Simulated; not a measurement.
Method: DFT PBE, scalar-relativistic, plane waves, PAW. All cells share a 420 eV cutoff and Γ-centred k meshes spaced at most about 0.3 Å⁻¹ (about 0.25 or finer for metals, 2π included). No spin polarisation.

All energies are static (0 K, no zero-point motion).

Two relaxed structures of In2GaAs3:

A.

```yaml
crystal:
  lattice:
    - [6.38753, -3.68890, 0.00000]
    - [6.38753, 3.68890, 0.00000]
    - [0.00000, 0.00000, 6.99660]
  atoms:
    - { symbol: In, position: [0.50513, 0.16707, 0.49942] }
    - { symbol: In, position: [0.49487, 0.83293, 0.99942] }
    - { symbol: In, position: [0.83293, 0.49487, 0.49942] }
    - { symbol: In, position: [0.16707, 0.50513, 0.99942] }
    - { symbol: Ga, position: [0.16083, 0.83917, 0.50097] }
    - { symbol: Ga, position: [0.83917, 0.16083, 0.00097] }
    - { symbol: As, position: [0.14971, 0.85028, 0.14156] }
    - { symbol: As, position: [0.51757, 0.16604, 0.11682] }
    - { symbol: As, position: [0.48243, 0.83396, 0.61682] }
    - { symbol: As, position: [0.85028, 0.14971, 0.64156] }
    - { symbol: As, position: [0.83396, 0.48243, 0.11682] }
    - { symbol: As, position: [0.16604, 0.51757, 0.61682] }
```

B.

```yaml
crystal:
  lattice:
    - [-2.13148, 6.40063, 3.02584]
    - [2.13148, -6.40063, 3.02584]
    - [2.13148, 6.40063, -3.02584]
  atoms:
    - { symbol: In, position: [0.66406, 0.00006, 0.66400] }
    - { symbol: In, position: [0.33606, 0.00006, 0.33600] }
    - { symbol: Ga, position: [0.99838, 0.99838, 0.00000] }
    - { symbol: As, position: [0.60349, 0.76297, 0.84051] }
    - { symbol: As, position: [0.92246, 0.76297, 0.15949] }
    - { symbol: As, position: [0.22555, 0.72555, 0.50000] }
```

**Question.** Which is lower in energy, and by how much?

**Answer.** They are level within the accuracy (4 meV/atom apart, with B the lower in these runs). A has In and Ga ordered on wurtzite sites, space group Cmc2_1 (No. 36), 27.5 Å³/atom and no gap on its mesh; B has In and Ga ordered on zinc blende sites, space group Imm2 (No. 44), 27.5 Å³/atom and no gap. In A, around In lie 4 As at 2.67–2.68 Å; Ga is surrounded by 4 As at 2.49–2.52 Å; As on a site of symmetry m is surrounded by 2 Ga at 2.49–2.52 Å and 2 In at 2.68 Å; 1 more site not described. In B, In is surrounded by 4 As at 2.66–2.68 Å; Ga has 4 As at 2.49–2.54 Å; As on a site of symmetry m has 1 Ga at 2.49 Å and 3 In at 2.66–2.68 Å; 1 more site not described. Both come from invented guesses.

The k mesh leaves some 4 meV/atom of noise in the energy of each metallic cell. The zero gap of Cmc2_1, Imm2 may come from the functional, which often closes small gaps. Cells relaxed within their symmetry can be saddle points.
